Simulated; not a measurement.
Level of theory: DFT PBE, scalar-relativistic, plane waves, PAW, and for the lanthanide a 4f-in-core norm-conserving potential. All cells share a 690 eV cutoff and Γ-centred k meshes spaced at most about 0.3 Å⁻¹ (about 0.25 or finer for metals, 2π included). No spin polarisation.

These are static total energies at zero pressure.

Two forms of Sm₂I were relaxed alike.

A.

```cif
data_structure
_symmetry_space_group_name_H-M 'P-3m1'
_symmetry_Int_Tables_number 164
_cell_length_a 3.8929
_cell_length_b 3.8929
_cell_length_c 7.7234
_cell_angle_alpha 90.000
_cell_angle_beta 90.000
_cell_angle_gamma 120.000
_cell_volume 101.36
loop_
_atom_site_label
_atom_site_type_symbol
_atom_site_symmetry_multiplicity
_atom_site_Wyckoff_symbol
_atom_site_fract_x
_atom_site_fract_y
_atom_site_fract_z
_atom_site_occupancy
Sm1 Sm 2 d 0.66667 0.33333 0.82298 1
I1 I 1 b 0.00000 0.00000 0.50000 1
```

B.

```cif
data_structure
_symmetry_space_group_name_H-M 'R-3m:H'
_symmetry_Int_Tables_number 166
_cell_length_a 3.6977
_cell_length_b 3.6977
_cell_length_c 25.5341
_cell_angle_alpha 90.000
_cell_angle_beta 90.000
_cell_angle_gamma 120.000
_cell_volume 302.35
loop_
_atom_site_label
_atom_site_type_symbol
_atom_site_symmetry_multiplicity
_atom_site_Wyckoff_symbol
_atom_site_fract_x
_atom_site_fract_y
_atom_site_fract_z
_atom_site_occupancy
Sm1 Sm 6 c 0.33333 0.66667 0.73505 1
I1 I 3 b 0.66667 0.33333 0.83333 1
```

Question: Which is lower in energy, and by how much?

Answer: A is lower, by 254 meV/atom. A has the anti-cadmium iodide type, space group P-3m1 (No. 164), 33.8 Å³/atom and no gap on its mesh; B has space group R-3m (No. 166), 33.6 Å³/atom and no gap. In A, Sm is surrounded by 3 I at 3.36 Å, 3 Sm at 3.54 Å and 6 Sm at 3.89 Å; I has 6 Sm at 3.36 Å and 6 I at 3.89 Å. In B, around Sm lie 3 I at 3.29 Å and 7 Sm at 3.49–3.70 Å; I is surrounded by 6 Sm at 3.29 Å and 6 I at 3.70 Å. Both come from invented guesses.

Spin–orbit coupling, which can matter for I, is left out. In P-3m1, R-3m an odd number of valence electrons (the lanthanide is held trivalent, its 4f shell in the core) allows no gap without spin; another valence of the lanthanide, a larger cell or a magnetic state could open one. Cells relaxed within their symmetry can be saddle points.

The lanthanide is trivalent by construction, without f bands, f moments or other valences.
